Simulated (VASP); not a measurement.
# AlP (a cell with a defect): single point with PBEsol

The system is AlP (a cell with a defect).

```
Al P
1.0
    -2.66834    5.54390    2.54756
     2.59875   -0.04843    2.57482
     2.61745    2.78007   -0.06713
Al P
2 2
Direct
  0.03609 0.97292 0.98569
  0.61028 0.88636 0.33968
  0.49641 0.56828 0.00118
  0.15793 0.36527 0.21418
```

The cell was built by a generator and needn't be a form met in nature.

```
Program                : VASP 6.6.1
Task                   : single point
Functional             : PBEsol
Potentials or basis    : VASP PAW PBE potentials, release 64 (Al, P)
Cutoff                 : 520 eV
k mesh                 : 3 × 5 × 5
Occupations            : gaussian, width 0.001 eV
Spin                   : no spin polarisation
Dipole correction      : no
Further INCAR settings : ALGO = Fast; EDIFF = 1e-06; NBANDS = 16
```

```yaml
Pressure: 12.2 GPa
Largest_force: 4.747 eV/Å
Band_gap_on_the_k_mesh: none (metal or under the smearing width)
```

Forces in eV/Å, atoms in the order of the input:
```
Al   0.408 -1.704 -0.483
Al  -2.730 -2.179  3.214
P    1.540  3.427 -1.861
P    0.783  0.456 -0.870
```

Stress tensor (GPa, compression positive):
```
12.64  3.33 -4.12
 3.33  9.87  0.96
-4.12  0.96 14.23
```

Levels at points of the mesh, in eV from the Fermi level:
```csv
k point,band 6,band 7,band 8,band 9,band 10,band 11
"(0.00, 0.00, 0.00)",-1.21,-0.63,0.20,0.80,2.30,3.11
```

Wall time 52 s on 1 thread of Intel(R) Xeon(R) Platinum 8259CL CPU @ 2.50GHz (Skylake/Cascade Lake), on a shared host, peak memory 0.2 GiB.

Caveat: the k mesh is coarse (spacing up to 0.40 Å⁻¹), so the values aren't converged; the PAW data sets were made with another functional, which shifts forces and pressure a little.
